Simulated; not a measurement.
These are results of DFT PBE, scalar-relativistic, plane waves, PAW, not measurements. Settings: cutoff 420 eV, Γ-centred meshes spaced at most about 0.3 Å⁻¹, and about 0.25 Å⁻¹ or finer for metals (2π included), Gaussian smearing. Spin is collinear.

These are static total energies at zero pressure.

Compare these two cells of MnH4, each relaxed at this level.

1. (parallel moments up to 2.4 μB)

Space group Im-3m (No. 229). a = 4.016 Å, b = 4.016 Å, c = 4.016 Å, α = 90.00°, β = 90.00°, γ = 90.00°
```csv
atom,site,symmetry,x,y,z
Mn,2a,m-3m,0.0000,0.0000,0.0000
H,8c,.-3m,0.2500,0.2500,0.7500
```

2. (parallel moments up to 1.1 μB)

Space group Cmmm (No. 65). a = 2.642 Å, b = 4.363 Å, c = 6.325 Å, α = 90.00°, β = 90.00°, γ = 90.00°
```json
{"atom": "Mn", "site": "2a", "symmetry": "mmm", "x": "0.0000", "y": "0.0000", "z": "0.0000"}
{"atom": "H", "site": "8o", "symmetry": ".m.", "x": "0.1666", "y": "0.0000", "z": "0.7465"}
```

Task: Which is lower in energy, and by how much?

Result: Cell 2 is lower, by 87 meV/atom. Cell 1 has space group Im-3m (No. 229), 6.5 Å³/atom and no gap on its mesh; cell 2 has space group Cmmm (No. 65), 7.3 Å³/atom and no gap. Counting H atoms around Mn (those within 1.25 times the shortest such distance or 1.15 times the sum of covalent radii), cell 1 has Mn 8 and cell 2 has Mn 4. Cell 2 holds H–H pairs (shortest 0.88 Å); in cell 1 the shortest H–H distance is 2.01 Å. Even the lower one lies +0.32 eV/atom against the reference forms of the elements (uncorrected), so neither is stable at this level. In cell 1, around Mn lie 8 H at 1.74 Å; around H lie 2 Mn at 1.74 Å and 6 H at 2.01 Å. In cell 2, Mn is surrounded by 4 H at 1.66 Å and 6 Mn at 2.55–2.64 Å; around H lie 1 H at 0.88 Å and 1 Mn at 1.66 Å. Both come from invented guesses. The lowest form computed isn't among them: it has space group C2/m (No. 12), 9.9 Å³/atom and lies 254 meV/atom below the best shown.

No dispersion correction is applied, so the spacing and binding between layers, chains or molecules are poorly described (Cmmm), and this can change margins and order among such cells. With hydrogen, zero-point motion can shift such differences by 10 meV/atom or more. Another magnetic order may lie lower. Cells relaxed within their symmetry can be saddle points. Some structure types and database cells were kept out of the candidates from the start, so a known form may be missing.
